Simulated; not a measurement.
# HoSe (rocksalt structure)

Method: PBE, scalar-relativistic; collinear spin; PAW, 420 eV, 10×10×10 k-mesh, Gaussian smearing of 0.05 eV; PAW files: the program's generated set soft_2.

Space group Fm-3m (No. 225). a = 5.883 Å, b = 5.883 Å, c = 5.883 Å, α = 90.00°, β = 90.00°, γ = 90.00°
```csv
atom,site,symmetry,x,y,z
Ho,4b,m-3m,0.5000,0.0000,0.0000
Se,4a,m-3m,0.0000,0.0000,0.0000
```

The start was a prototype's sites filled with these elements; the Crystallography Open Database holds the compound in this structure.

Magnetic state: ferromagnetic, site spin moments Ho 3.30 μB.

Task: Which orbitals carry the states at the Fermi level, and how many states are there?

Result: Within 0.1 eV of it: Ho 4f 90 %, Ho 5d 8 % (shares among the projected shells). The Fermi level sits on a steep edge: the density of states is 7.5, 3.2 and 1.2 states/eV per cell at −0.1, 0 and +0.1 eV.

Density of states (tetrahedra, averaged over 0.4 eV; states/eV per cell of 2 atoms; energy in eV from the Fermi level; projections on Löwdin-orthogonalised atomic orbitals, summed over sites):

```
    E  total  Ho 4f up  Ho 4f down  Se 4p  Ho 5d up  Ho 5d down
-6.05    0.3       0.0         0.0    0.1       0.0         0.0
-5.65    1.2       0.0         0.0    0.7       0.2         0.1
-5.25    2.0       0.0         0.0    1.3       0.2         0.2
-4.85    1.3       0.0         0.0    0.9       0.1         0.1
-4.45    1.5       0.0         0.0    1.1       0.2         0.1
-4.05    5.3       0.1         0.0    3.9       0.6         0.6
-3.65    2.8       0.2         0.0    2.1       0.2         0.2
-3.25    0.6       0.1         0.0    0.5       0.0         0.1
-2.85    6.1       6.0         0.0    0.1       0.0         0.0
-2.45    1.4       1.2         0.0    0.1       0.0         0.0
-2.05    3.0       2.9         0.0    0.0       0.0         0.0
-1.65    7.0       6.8         0.0    0.1       0.1         0.0
-1.25    0.0       0.0         0.0    0.0       0.0         0.0
-0.85    0.1       0.0         0.0    0.0       0.0         0.1
-0.45    3.3       0.0         2.9    0.0       0.1         0.3
-0.05    7.1       0.0         6.7    0.1       0.2         0.1
 0.35    0.8       0.0         0.3    0.1       0.3         0.2
 0.75    1.9       0.0         1.0    0.1       0.4         0.4
 1.15    6.9       0.0         5.9    0.1       0.5         0.3
 1.55    1.7       0.0         0.4    0.1       0.5         0.4
```

Without a U the open 4f shell is pinned at the Fermi level, an artefact: in the real crystal it splits into occupied and empty levels away from it, and its large orbital moment is missing here. Scalar-relativistic only: spin–orbit splittings of the heavy atoms' levels are missing. The run wasn't fully tested for a lower electronic state. The order of the orbitals lowers the symmetry, along an axis that is one of several equivalent ones. Site moments are of spin, integrated over atomic spheres. The run holds 0.7 f electrons more on Ho than the trivalent ion has, so it is between trivalent and divalent here. In such compounds it is trivalent as a rule, so this state is likely an artefact, and the extra f charge swells the ion. Only parallel moments were tried, so the real magnetic order may be another.

A lower state of the open shells can't be excluded, and forces and pressures are less sure for it. The relaxed cell is 12 % larger in volume than the cell of this structure in the Crystallography Open Database (22.74 Å³/atom, 1982).

Run time: the run behind this (2 atoms in its input, 2 SCF iterations) took 72 s on 2 threads (processor not recorded). The program was a development build.
